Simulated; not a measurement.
Input

```yaml
crystal:
  lattice:
    - [3.600754646, 0.0, 0.0]
    - [-1.800377323, 3.1183449962, 0.0]
    - [0.0, 0.0, 11.7600646738]
  atoms:
    - { symbol: "Y", position: [0.0, 0.0, 0.0] }
    - { symbol: "Y", position: [0.0, 0.0, 0.5] }
    - { symbol: "Y", position: [0.3333333333, 0.6666666667, 0.25] }
    - { symbol: "Y", position: [0.6666666667, 0.3333333333, 0.75] }
hamiltonian:
  xc: pbesol
  pseudopotentials:
    kind: paw
    paw:
      "Y": "pseudopotentials/Y.paw"
basis:
  ecutwfc: 420
  fft_grid_basis: typed
kpoints:
  mp_grid: { grid: [10, 10, 3], shift: [0, 0, 0] }
magnetization:
  spin_polarized: false
scf:
  occupations: { method: fermi_dirac, width: 0.1 }
relax:
  max_steps: 60
  f_tol: 0.01
  cell: {}
output:
  write_density: true
  write_potential: true
  elf: true
  volumetric_format: npy
```

Output

```
Warning: the record states the generating functional pbe (its physics header spells it `PBE`), which answers neither for hamiltonian.xc's functional nor for the pbesol family's — results may be inconsistent (PPs are generated against a specific XC)
Engine: dft, aarch64-unknown-linux-gnu
Pseudopotentials: kind: paw
Pseudopotential: Y, paw, valence charge 11, recommended cutoff 420 eV (normal) 
Functional definition: PBEsol
  exchange = pbesol_x
  correlation = pbesol_c
Crystal: 4 atoms, lattice volume = 132.047 Å³
Basis set: ecut = 420 eV, 2547 PW (Γ), exchange–correlation on 50×50×160 points (8 copies of the dense FFT grid, shifted against one another)
Bands: 27, of which v1, the nominal top of the filled ones, is band 22 counted from 1 (21 counted from 0)
Symmetry: 24 space group operations
Space group: P63/mmc (ITA 194), of the structure as read, at distance tolerance 5.1e-5 Å
k-points: 28 of 300
Non-local potential: Y, projectors of the file, l = 0: 3, l = 1: 2, l = 2: 2, l = 3: 1
PAW form: soft (Blöchl's): semilocal exchange-correlation on the pseudo side does not see the compensation charge
PAW frozen core: Y, regenerated for the run's functional, and the local potential with it (the file was generated under x = pbe(κ = 0.804, μ = 0.2195149727645171), c = pbe(β = 0.06672455060314922))
PAW one-centre angular grid: Y, 590 points (default); XC on 64 Gauss nodes
Initial density: superposition of atomic densities (neutral atoms: chi_scale 0, normalization atom), corrected by the library's trained network
Initial wavefunctions: pseudopotential atomic-orbital guess
Functional: x = pbesol(κ = 0.804, μ = 0.12345679012345678), c = pbesol(β = 0.046)
SCF iter   1: F=—  HF=-15180.314361 eV  |F-HF|=—  |Δ(HF+E_count)|=         —  Δρ=2.07e-3  dr2=4.04e-3  ethr=1.77e-3  ⟨swp⟩=4.5  Hψ=6627  notcnv=0
automatic band count: the SCF goes on with 32 bands, as 27 were too few: the levels above may hold too much charge
SCF iter   2: F=—  HF=-15180.312410 eV  |F-HF|=—  |Δ(HF+E_count)|=   1.95e-3  Δρ=1.15e-3  dr2=1.09e-3  ethr=9.18e-6  ⟨swp⟩=1.6  Hψ=1336  notcnv=0
SCF iter   3: F=—  HF=-15180.312520 eV  |F-HF|=—  |Δ(HF+E_count)|=   1.09e-4  Δρ=2.37e-4  dr2=8.96e-5  ethr=2.49e-6  ⟨swp⟩=1.0  Hψ=896  notcnv=0
SCF iter   4: F=—  HF=-15180.312502 eV  |F-HF|=—  |Δ(HF+E_count)|=   1.82e-5  Δρ=5.17e-5  dr2=3.11e-6  ethr=2.04e-7  ⟨swp⟩=1.0  Hψ=897  notcnv=0
iter 5 did not close the SCF: its close was put off for the readings that it lacked (scf_convergence_deferred on its scf_iter line)
SCF iter   5: F=-15180.312501 eV  HF=-15180.312501 eV  |F-HF|=2.39e-8  |Δ(HF+E_count)|=   2.43e-7  Δρ=9.11e-6  dr2=9.39e-8  ethr=7.07e-9  ⟨swp⟩=2.1  Hψ=1149  notcnv=0
SCF iter   6: F=-15180.312501 eV  HF=-15180.312501 eV  |F-HF|=6.28e-9  |Δ(HF+E_count)|=   3.40e-9  Δρ=1.71e-6  dr2=8.85e-9  ethr=2.13e-10  ⟨swp⟩=5.0  Hψ=4732  notcnv=0
SCF 1 converged in 6 iterations: F = -15180.312501 eV  dr2 = 8.85e-9
...
SCF converged after 5 iterations
Free energy (F): -15180.380102 eV
Harris-Foulkes:  -15180.380102 eV  (|F-HF|=3.64e-12)
Internal energy: -15180.180069 eV  (E = F + TS)
E sigma→0 (E₀):  -15180.280085 eV
Entropy (-TS):   -0.200033 eV (-50.008 meV/atom)
Fermi energy:    9.926330 eV
--- Per-component energies (eV) ---
  E_band       = -455.279527
  E_kinetic    = 1221.429649
  E_local      = -2376.050151  (includes V_loc(G=0)·N_el)
  E_nonlocal   = 207.828318
  E_hartree    = 751.323255
  E_xc         = -686.433047
  E_vxc        = -792.150116  (∫ρ·V_xc dr)
  E_paw        = -11094.036901  (= ΣΔE_a)
  E_vpaw       = -218.983736  (= ΣTr[D̂ρ^β])
  E_aug_tail   = 0.000009  (compensation charges beyond the density's cutoff)
  E_ewald      = -3204.836293
  E_core_change = 0.595091  (= ΣΔE_core)
  E_smearing   = -0.200033  (= −TS)
  E_closure    = -0.000000  (closes the sum)
  Σ components = -15180.380102   (vs F -15180.380102, Δ=0.00e0)
--- Forces (eV/Å), atoms counted from 1 ---
  atom   1  Y     -0.00000000     0.00000000     0.00000000
  atom   2  Y     -0.00000000    -0.00000000     0.00000000
  atom   3  Y     -0.00000000    -0.00000000     0.00000000
  atom   4  Y      0.00000000     0.00000000    -0.00000000
  max |Σ_I F_I| component: 1.85e-17 eV/Å
--- Stress (GPa, compression-positive) ---
        0.014240      -0.000000      -0.000000
       -0.000000       0.014240       0.000000
       -0.000000       0.000000      -0.014495
  P = ⅓ Tr σ = 0.0047 GPa (0.047 kbar)
--- Band table (eV; the first three rows and the last of 28) ---
  k-point 0: bands = ["-32.4993", "-32.4586", "-32.4523", "-32.4111", "-12.8798", "-12.5492", "-12.5320", "-12.2885", "-12.2885", "-12.2408", "-12.2408", "-12.2407", "-12.2407", "-12.1925", "-12.1925", "-12.1789", "5.1474", "6.5951", "6.6045", "7.9263", "10.7269", "10.7822", "10.8213", "11.5698", "11.5698", "11.6322", "11.6322", "11.8724", "12.0273", "12.0273", "12.1439", "12.1439"]
  k-point 1: bands = ["-32.4935", "-32.4776", "-32.4332", "-32.4170", "-12.8356", "-12.7130", "-12.3627", "-12.2821", "-12.2821", "-12.2647", "-12.2647", "-12.2288", "-12.2167", "-12.2167", "-12.1990", "-12.1990", "5.3336", "5.8563", "7.3411", "7.8002", "10.5343", "10.6648", "11.2154", "11.6389", "11.6389", "11.6746", "11.6952", "11.6952", "11.9252", "11.9252", "12.0098", "12.0098"]
  k-point 2: bands = ["-32.4926", "-32.4537", "-32.4474", "-32.4081", "-12.8583", "-12.5569", "-12.5410", "-12.3356", "-12.3039", "-12.2750", "-12.2740", "-12.2519", "-12.2519", "-12.2411", "-12.1992", "-12.1875", "5.3763", "6.7942", "6.8032", "8.1505", "10.5481", "10.5526", "10.7101", "11.2720", "11.4190", "11.5443", "11.7570", "11.7805", "12.0889", "12.2289", "12.2380", "12.3415"]
  k-point 27: bands = ["-32.4044", "-32.4029", "-32.3944", "-32.3929", "-12.7283", "-12.7140", "-12.7086", "-12.6565", "-12.5936", "-12.5809", "-12.5271", "-12.5012", "-12.4060", "-12.3625", "-12.3401", "-12.3148", "9.0843", "9.0937", "9.1314", "9.1739", "9.5141", "9.5518", "9.7211", "9.7290", "10.5612", "10.5620", "10.7235", "10.8721", "12.4404", "12.4488", "13.4230", "13.5461"]
--- Relaxed structure (3 steps of the walk, 3 accepted, 1 SCFs on fresh bases) ---
  F+E_penalty+E_count = -15180.38010168 eV   max|allowed force component| = 3.816e-17 eV/Å   (the final SCF, on the basis selected at the relaxed cell)
  cell:  # Å, volume = 123.8754 Å³
    - [3.5440863533693556, -1.815781630501104e-33, -3.6315632610022083e-34]
    - [-1.7720431766846778, 3.069268815223615, -2.7338351076289116e-18]
    - [0.0, -1.0309981003461746e-17, 11.387958998209227]
  atoms:
    - { symbol: Y, position: [1.215351771013631e-34, 3.0237295843915247e-35, 1.6206272898985365e-36] }
    - { symbol: Y, position: [9.62964972193618e-35, 0.0, 0.5000000000000001] }
    - { symbol: Y, position: [0.33333333333333337, 0.6666666666666669, 0.25000000000000006] }
    - { symbol: Y, position: [0.6666666666666667, 0.3333333333333333, 0.7500000000000001] }
```

Run time: the PBEsol relaxation behind this (4 atoms in its input) took 13 s (wall time) on 2 threads (processor not recorded). The program was a development build.
